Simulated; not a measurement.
Theory: DFT PBE, scalar-relativistic, plane waves, PAW. Plane waves to 420 eV, a 6×6×8 mesh through Γ for the 8-atom cell and 0.10 eV Gaussian smearing; no spin polarisation.

Formation energies are uncorrected and refer to the elements' standard structures at the same level.

Q: Give a relaxed trial structure of a hexagonal metal with formula Ca3Pd, with a formation energy near −0.21 eV/atom and a density near 3.21 g/cm³, in a cell of 8 atoms. Its symmetry should be P6_3/mmc (No. 194).

A: Ca3Pd, space group P6_3/mmc (No. 194). Around Ca lie 2 Pd at 3.27 Å, 6 Ca at 3.35–3.44 Å, 2 Pd at 3.58 Å and 2 Ca at 3.81 Å; around Pd lie 6 Ca at 3.27 Å and 6 Ca at 3.58 Å.

```yaml
crystal:
  lattice:
    - [7.15693, 0.00000, 0.00000]
    - [-3.57846, 6.19808, 0.00000]
    - [0.00000, 0.00000, 5.28223]
  atoms:
    - { symbol: Ca, position: [0.17735, 0.35470, 0.25000] }
    - { symbol: Ca, position: [0.17735, 0.82265, 0.25000] }
    - { symbol: Ca, position: [0.64530, 0.82265, 0.25000] }
    - { symbol: Ca, position: [0.82265, 0.64530, 0.75000] }
    - { symbol: Ca, position: [0.82265, 0.17735, 0.75000] }
    - { symbol: Ca, position: [0.35470, 0.17735, 0.75000] }
    - { symbol: Pd, position: [0.33333, 0.66667, 0.75000] }
    - { symbol: Pd, position: [0.66667, 0.33333, 0.25000] }
```

* Volume per atom: 29.29 Å³
* Density: 3.21 g/cm³
* Formation energy: −0.21 eV/atom
* Gap on the 6×6×8 mesh of the 8-atom cell: 0 eV (a metal)

The structure comes from a generated guess, relaxed at this level; another structure or a mixture of phases may lie lower. Other answers may fit too; this one was computed.

Symmetry constrained the relaxation, so the result can be a saddle point.

Wall times with 8 atoms in the input, where recorded: PBE single point (2 runs), 4.4 to 18 s each; PBE cell relaxation, 1.9 min. They ran on one thread of Intel Xeon Platinum 8581C (Emerald Rapids). Launch command: `dft run input.yaml --threads 1 --pin off --max-ram 2560MiB --backend cpu --events-out ev --progress --plain --runs-dir out`. The times give a sense of scale, and aren't a controlled comparison. The hosts were shared, and the program was a development build.
